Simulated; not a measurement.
SiO2 as a 2H monolayer at its r2SCAN geometry, run at 2 levels of theory. Note: simulated data, non-magnetic, for a generated structure that need not be the stable one.

The LDA input:
```yaml
crystal:
  lattice:
    - [2.5989675079, 0.0, 0.0]
    - [-1.2994837539, 2.2507718854, 0.0]
    - [0.0, 0.0, 28.1290830376]
  atoms:
    - { symbol: Si, position: [0.3333333333, 0.6666666667, 0.3199535508] }
    - { symbol: O, position: [0.6666666667, 0.3333333333, 0.3579920144] }
    - { symbol: O, position: [0.6666666667, 0.3333333333, 0.2819150873] }
  periodic: [true, true, false]
kpoints:
  mp_grid: { grid: [12, 12, 1] }
  band_path:
    path: [[0.0, 0.0, 0.0], [0.5, 0.0, 0.0], [0.3333333333, 0.3333333333, 0.0]]
    npoints: 1
hamiltonian:
  xc: lda
scf:
  occupations: { method: fixed }
  n_extra_bands: 4
output:
  forces: true
  stress: true
  eigenvalues: true
  write_density: true
  write_potential: true
  elf: true
  volumetric_format: npy
```

Main results, then, where recorded, the levels near the gap in eV from the Fermi energy (columns number the bands from 0), one row a point of the path (Γ, M, K):
```
Crystal: 3 atoms, lattice volume = 164.546 Å³
Symmetry: 12 space group operations
Space group: P-6m2 (ITA 187)
```
```
Basis set: ecut = 420 eV, 3305 PW (Γ)
k-points: 19 of 144 (time reversal used)
SCF converged after 7 iterations
Free energy (F): -1719.648388 eV
Fermi energy:    -8.989242 eV
--- Forces (eV/Å), atoms counted from 1 ---
  atom   1  Si      0.00000      0.00000      0.00000
  atom   2  O       0.00000      0.00000      0.02237
  atom   3  O       0.00000      0.00000    -0.02237
--- 2D stress c σ (N/m, compression-positive) ---
       -2.112187       0.000000       0.000000
        0.000000      -2.112187       0.000000
        0.000000       0.000000       0.000000
  P = ½ c Tr σ = -2.1122 N/m
```
```tsv
band_3	band_4	band_5	band_6	band_7	band_8	band_9	band_10
-2.205	-2.205	-1.229	-0.743	-0.743	3.449	8.412	8.698
-6.169	-4.428	-3.722	-1.913	-0.138	3.912	6.784	11.365
-7.923	-5.155	-4.355	-4.116	0.000	5.542	7.954	13.630
```

LDA gives an indirect gap of 3.45 eV, from K to Γ; the least direct gap is 4.05 eV at M.

Q: Another run on the same cell gave
```
Basis set: ecut = 420 eV, 3305 PW (Γ)
k-points: 12 of 81 (time reversal used)
hybrid outer 1: dexx = +9.455e-3 eV, tail = 1.54e-5 eV
hybrid outer 2: dexx = +2.424e-7 eV, tail = 1.43e-8 eV, Δε = 2.69e-3 eV, ΔF = 9.32e-3 eV/Å
hybrid SCF converged: 2 outer / 10 inner (+3 warm-up)
Free energy (F): -1771.254190 eV
Fermi energy:    -10.461496 eV
--- Forces (eV/Å), atoms counted from 1 ---
  atom   1  Si      0.00000      0.00000      0.00000
  atom   2  O       0.00000      0.00000    -0.28166
  atom   3  O       0.00000      0.00000      0.28166
--- 2D stress c σ (N/m, compression-positive) ---
       -1.061560       0.000000       0.000000
        0.000000      -1.061560       0.000000
        0.000000       0.000000       0.000000
  P = ½ c Tr σ = -1.0616 N/m
```
```tsv
band_3	band_4	band_5	band_6	band_7	band_8	band_9	band_10
-2.033	-2.033	-1.249	-0.478	-0.478	6.105	10.388	10.452
-6.290	-4.831	-3.664	-1.747	-0.141	6.611	9.868	14.557
-8.112	-5.206	-4.505	-4.344	0.000	8.379	11.155	17.114
```
Which level of theory and mesh gave it?

A: It is PBE0, judged by the exchange loop and the size of the gap (a near hybrid could fit too), on 9×9×1; the blocks that differ from the first input, but for the band path:
```yaml
kpoints:
  mp_grid: { grid: [9, 9, 1] }
hamiltonian:
  xc: pbe0
```
With PBE0 the valence top lies at K and the conduction bottom at Γ, 6.11 eV higher; the smallest vertical gap, at Γ, is 6.58 eV. With the atoms held, the mean in-plane stress is -1.1 N/m (compression positive). The stress of a hybrid is loosely converged here.

The hybrids run on coarser meshes, which limits their stresses and small splittings of levels.

Totals of different functionals can't be compared.

The meshes of the hybrids are coarse, so their gaps aren't converged to the digits shown.

For some runs the program warns that the potential is rough where the density is thin, which bears on empty states near the vacuum.

Wall time of the runs with 3 atoms in the input: LDA single point, 2.5 s on 2 threads; PBE band structure, 4.2 s on 2 threads; r2SCAN relaxation, 6.4 s on one NVIDIA H100 GPU, with 2 threads; PBE relaxation, 9.3 s on one NVIDIA H100 GPU, with 2 threads; PBE0 single point, 16 s on one NVIDIA H100 GPU, with 2 threads. They ran on 2 threads of AMD EPYC 7R13 (Zen 3), plus one NVIDIA H100 GPU for 3 of the runs. Each time covers all that its run computed. The hosts were shared with other jobs. The program was a development build.
